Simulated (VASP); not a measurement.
IrO2, 3 atoms in the cell. Symmetry: C2/m, No. 12, monoclinic system. Conventional cell: a = 5.100 Å, b = 3.126 Å, c = 3.596 Å, α = 90.00°, β = 90.04°, γ = 90.00°. Around Ir (site symmetry 2/m) lie 6 O at 1.90 to 2.11 Å. Around O (site symmetry m) lie 3 Ir at 1.90 to 2.11 Å. The cell comes from a database or a generator and needn't be the stable form of this composition.

```yaml
Program: VASP 6.6.1
Task: single point
Functional: PBEsol
Potentials_or_basis: VASP PAW PBE potentials, release 64 (Ir, O)
Cutoff: 520 eV
k_mesh: 7 × 7 × 5
Occupations: gaussian, width 0.05 eV
Spin: collinear spin, zero start
Starting_moments: "[0.0, 0.0, 0.0] μB"
Hubbard_terms: Ir d U = 3 eV
Further_INCAR_settings: ALGO = Normal; EDIFF = 1e-07
```

Potentials or basis: VASP PAW PBE potentials, release 64 (Ir, O).

Command:

```bash
$ cat potpaw_PBE.64/Ir/POTCAR potpaw_PBE.64/O/POTCAR > POTCAR
$ mpirun -np 1 vasp_std > vasp.out
```

Hardware: 1 thread of AMD EPYC 7R43 64-Core Processor (Zen 3), with other jobs on the host.

Question: How long does it take, and how much memory?

Answer: Run time: 110 s on 1 thread of AMD EPYC 7R43 64-Core Processor (Zen 3), with other jobs on the host, peak memory 0.15 GiB. Counts: scf iterations 19, k points 72.
